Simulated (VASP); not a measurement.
# Bi₂Se₃: binding between layers, by dispersion

Bi₂Se₃, R-3m (no. 166), 5 atoms in the cell.

| Dispersion | Binding energy, rigid layers (meV/Å²) | Best gap between layers (Å) |
|---|---|---|
| MBD | 10 | 2.8 |
| D2 | 21 | 2.6 |

## Input of the first row

INCAR:
```
ALGO = Normal
EDIFF = 1E-6
ENCUT = 520
GGA = PE
GGA_COMPAT = F
ISIF = 2
ISMEAR = 0
IVDW = 202
KPAR = 4
LASPH = T
LCHARG = F
LREAL = F
LWAVE = F
NELM = 150
PREC = Accurate
SIGMA = 0.02
```

KPOINTS:
```
k-points
0
Gamma
  5 5 5
```

POSCAR.step1:
```
Bi2Se3
1.0
    2.0715000000      1.1959810826      9.0953333333
   -2.0715000000      1.1959810826      9.0953333333
    0.0000000000     -2.3919621653      9.0953333333
Bi Se
2 3
Direct
    0.5958620240      0.5958620240      0.5958620240
    0.4041379760      0.4041379760      0.4041379760
    0.7943179210      0.7943179210      0.7943179210
    0.2056820790      0.2056820790      0.2056820790
    0.0000000000      0.0000000000      0.0000000000
```

POSCAR.step2:
```
Bi2Se3
1.0
    2.0715000000      1.1959810826      9.2453333333
   -2.0715000000      1.1959810826      9.2453333333
    0.0000000000     -2.3919621653      9.2453333333
Bi Se
2 3
Direct
    0.5970107870      0.5970107870      0.5970107870
    0.4029892130      0.4029892130      0.4029892130
    0.7922468560      0.7922468560      0.7922468560
    0.2077531440      0.2077531440      0.2077531440
    0.0000000000      0.0000000000      0.0000000000
```

POSCAR.step3:
```
Bi2Se3
1.0
    2.0715000000      1.1959810826      9.3953333333
   -2.0715000000      1.1959810826      9.3953333333
    0.0000000000     -2.3919621653      9.3953333333
Bi Se
2 3
Direct
    0.5981228700      0.5981228700      0.5981228700
    0.4018771300      0.4018771300      0.4018771300
    0.7902419220      0.7902419220      0.7902419220
    0.2097580780      0.2097580780      0.2097580780
    0.0000000000      0.0000000000      0.0000000000
```

POSCAR.step4:
```
Bi2Se3
1.0
    2.0715000000      1.1959810826      9.5453333333
   -2.0715000000      1.1959810826      9.5453333333
    0.0000000000     -2.3919621653      9.5453333333
Bi Se
2 3
Direct
    0.5992000000      0.5992000000      0.5992000000
    0.4008000000      0.4008000000      0.4008000000
    0.7883000000      0.7883000000      0.7883000000
    0.2117000000      0.2117000000      0.2117000000
    0.0000000000      0.0000000000      0.0000000000
```

POSCAR.step5:
```
Bi2Se3
1.0
    2.0715000000      1.1959810826      9.6953333333
   -2.0715000000      1.1959810826      9.6953333333
    0.0000000000     -2.3919621653      9.6953333333
Bi Se
2 3
Direct
    0.6002438010      0.6002438010      0.6002438010
    0.3997561990      0.3997561990      0.3997561990
    0.7864181670      0.7864181670      0.7864181670
    0.2135818330      0.2135818330      0.2135818330
    0.0000000000      0.0000000000      0.0000000000
```

POSCAR.step6:
```
Bi2Se3
1.0
    2.0715000000      1.1959810826      9.8453333333
   -2.0715000000      1.1959810826      9.8453333333
    0.0000000000     -2.3919621653      9.8453333333
Bi Se
2 3
Direct
    0.6012557960      0.6012557960      0.6012557960
    0.3987442040      0.3987442040      0.3987442040
    0.7845936760      0.7845936760      0.7845936760
    0.2154063240      0.2154063240      0.2154063240
    0.0000000000      0.0000000000      0.0000000000
```

POSCAR.step7:
```
Bi2Se3
1.0
    2.0715000000      1.1959810826     10.0453333333
   -2.0715000000      1.1959810826     10.0453333333
    0.0000000000     -2.3919621653     10.0453333333
Bi Se
2 3
Direct
    0.6025581100      0.6025581100      0.6025581100
    0.3974418900      0.3974418900      0.3974418900
    0.7822457790      0.7822457790      0.7822457790
    0.2177542210      0.2177542210      0.2177542210
    0.0000000000      0.0000000000      0.0000000000
```

POSCAR.step8:
```
Bi2Se3
1.0
    2.0715000000      1.1959810826     10.3453333333
   -2.0715000000      1.1959810826     10.3453333333
    0.0000000000     -2.3919621653     10.3453333333
Bi Se
2 3
Direct
    0.6044171670      0.6044171670      0.6044171670
    0.3955828330      0.3955828330      0.3955828330
    0.7788941490      0.7788941490      0.7788941490
    0.2211058510      0.2211058510      0.2211058510
    0.0000000000      0.0000000000      0.0000000000
```

POSCAR.step9:
```
Bi2Se3
1.0
    2.0715000000      1.1959810826     10.7453333333
   -2.0715000000      1.1959810826     10.7453333333
    0.0000000000     -2.3919621653     10.7453333333
Bi Se
2 3
Direct
    0.6067344340      0.6067344340      0.6067344340
    0.3932655660      0.3932655660      0.3932655660
    0.7747164290      0.7747164290      0.7747164290
    0.2252835710      0.2252835710      0.2252835710
    0.0000000000      0.0000000000      0.0000000000
```

POSCAR.step10:
```
Bi2Se3
1.0
    2.0715000000      1.1959810826     12.5453333333
   -2.0715000000      1.1959810826     12.5453333333
    0.0000000000     -2.3919621653     12.5453333333
Bi Se
2 3
Direct
    0.6153334890      0.6153334890      0.6153334890
    0.3846665110      0.3846665110      0.3846665110
    0.7592134870      0.7592134870      0.7592134870
    0.2407865130      0.2407865130      0.2407865130
    0.0000000000      0.0000000000      0.0000000000
```

POSCAR.step11:
```
Bi2Se3
1.0
    2.0715000000      1.1959810826     17.5453333333
   -2.0715000000      1.1959810826     17.5453333333
    0.0000000000     -2.3919621653     17.5453333333
Bi Se
2 3
Direct
    0.6299622160      0.6299622160      0.6299622160
    0.3700377840      0.3700377840      0.3700377840
    0.7328398590      0.7328398590      0.7328398590
    0.2671601410      0.2671601410      0.2671601410
    0.0000000000      0.0000000000      0.0000000000
```

Commands (each step's output is kept before the next begins):
```
cat potpaw_PBE.64/Bi_d/POTCAR potpaw_PBE.64/Se/POTCAR > POTCAR
cp POSCAR.step1 POSCAR
mpirun -np 4 vasp_std > vasp.out
rm WAVECAR CHG
cp POSCAR.step2 POSCAR
mpirun -np 4 vasp_std > vasp.out
rm WAVECAR CHG
cp POSCAR.step3 POSCAR
mpirun -np 4 vasp_std > vasp.out
rm WAVECAR CHG
cp POSCAR.step4 POSCAR
mpirun -np 4 vasp_std > vasp.out
rm WAVECAR CHG
cp POSCAR.step5 POSCAR
mpirun -np 4 vasp_std > vasp.out
rm WAVECAR CHG
cp POSCAR.step6 POSCAR
mpirun -np 4 vasp_std > vasp.out
rm WAVECAR CHG
cp POSCAR.step7 POSCAR
mpirun -np 4 vasp_std > vasp.out
rm WAVECAR CHG
cp POSCAR.step8 POSCAR
mpirun -np 4 vasp_std > vasp.out
rm WAVECAR CHG
cp POSCAR.step9 POSCAR
mpirun -np 4 vasp_std > vasp.out
rm WAVECAR CHG
cp POSCAR.step10 POSCAR
mpirun -np 4 vasp_std > vasp.out
rm WAVECAR CHG
cp POSCAR.step11 POSCAR
mpirun -np 4 vasp_std > vasp.out
```

Changes of the last row against the first:
```
(all steps)
- IVDW = 202
+ IVDW = 1
```

VASP 6.6.1 took 2144 s on 4 cores (Intel Xeon 6975P-C (Granite Rapids)), a shared host.
